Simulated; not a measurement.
Two free-standing sheets computed with an electronic-structure code: CCl (chair-type functionalised monolayer, relaxed with r2SCAN, a = 2.905 Å); HfSi2N4 (MoSi2N4-type monolayer, relaxed with r2SCAN, a = 3.028 Å). Levels count from the vacuum; they are Kohn-Sham or hybrid levels of free sheets, without interface dipoles, strain from stacking or quasiparticle shifts. All cells are spin-unpolarised, without nuclear motion, and some may be hypothetical.

| level | CCl valence top (eV) | CCl conduction bottom (eV) | HfSi2N4 valence top (eV) | HfSi2N4 conduction bottom (eV) |
| --- | --- | --- | --- | --- |
| PBE | -3.89 | -2.34 | -6.21 | -5.10 |
| r2SCAN | -4.10 | -2.34 | -6.51 | -5.00 |
| HSE06 | -4.63 | -1.81 | -7.05 | -4.89 |
| PBE0 | -5.01 | -1.45 | -7.43 | -4.55 |

(1) Work out the band offsets of the pair with HSE06.

(2) Which type of alignment is that, and where do carriers collect?

(3) What is the lattice mismatch?

(4) Do the edges of CCl straddle the water redox levels at pH 0, −4.44 and −5.67 eV?

Results:

(1) Valence offset: -4.63 − (-7.05) = 2.42 eV, with CCl on top. Conduction offset: |-1.81 − (-4.89)| = 3.08 eV, with HfSi2N4 lower.

(2) Type III: the conduction bottom of HfSi2N4 lies 0.26 eV below the valence top of CCl, so charge would flow and shift the levels. The levels disagree: PBE type III, r2SCAN type III, HSE06 type III, PBE0 type II.

(3) (3.028 − 2.905)/2.905 = +4.2 %, so a stack forms a moiré pattern or strains both layers.

(4) The conduction bottom, -1.81 eV, lies 2.63 eV above H⁺/H₂, and the valence top, -4.63 eV, 1.04 eV above O₂/H₂O: no.

Wall times with 4 to 7 atoms in the input: PBE band structure (2 runs), 2.9 to 6.8 s each; r2SCAN single point (2 runs), 4.8 to 12 s each; PBE relaxation (2 runs), 11 to 28 s each; r2SCAN relaxation (2 runs), 19 to 47 s each; HSE06 single point (2 runs), 78 to 99 s each; PBE0 single point (2 runs), 79 s to 1.7 min each. They ran on 4 threads of Arm Neoverse V1 or Arm Neoverse V2. The times give a sense of scale, and aren't a controlled comparison. The hosts were shared, and the program was a development build.
